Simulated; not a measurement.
## Relaxing SnF₃

These are results of an electronic-structure code, DFT PBE, scalar-relativistic, plane waves, PAW, not measurements. Cutoff 420 eV, Γ-centred k mesh, Gaussian smearing, no spin polarisation in the final step.

This is the end of a relaxation of cell and atoms.

```yaml
crystal:
  lattice:
    - [3.54877, 0.00000, 0.00000]
    - [0.00000, 3.54877, 0.00000]
    - [0.00000, 0.00000, 3.54877]
  atoms:
    - { symbol: Sn, position: [0.00000, 0.00000, 0.00000] }
    - { symbol: F, position: [0.00000, 0.50000, 0.50000] }
    - { symbol: F, position: [0.50000, 0.00000, 0.50000] }
    - { symbol: F, position: [0.50000, 0.50000, 0.00000] }
```

Energies over the elements count from the elements' standard structures at the same level (F₂ as a molecule), with no empirical corrections.

Task: What space group does it have?

Result: Pm-3m (No. 221). Conventional cell: a = 3.549 Å. Sn has 12 F at 2.51 Å; F is coordinated by 4 Sn at 2.51 Å and 8 F at 2.51 Å.

Task: What is its formation energy per atom?

Result: -1.68 eV/atom.

Task: Is it a metal?

Result: Yes, bands cross the Fermi level on the 14×14×14 mesh.

The final run used a 14×14×14 mesh on its 4-atom cell and 0.10 eV smearing. The k mesh leaves about 4 meV/atom of noise in metals. The cell came from a trial start, so SnF₃ may not exist in this structure.

Cost: 4 runs of about 0.72 core-minutes in all, on Arm Neoverse V1 (shared hosts).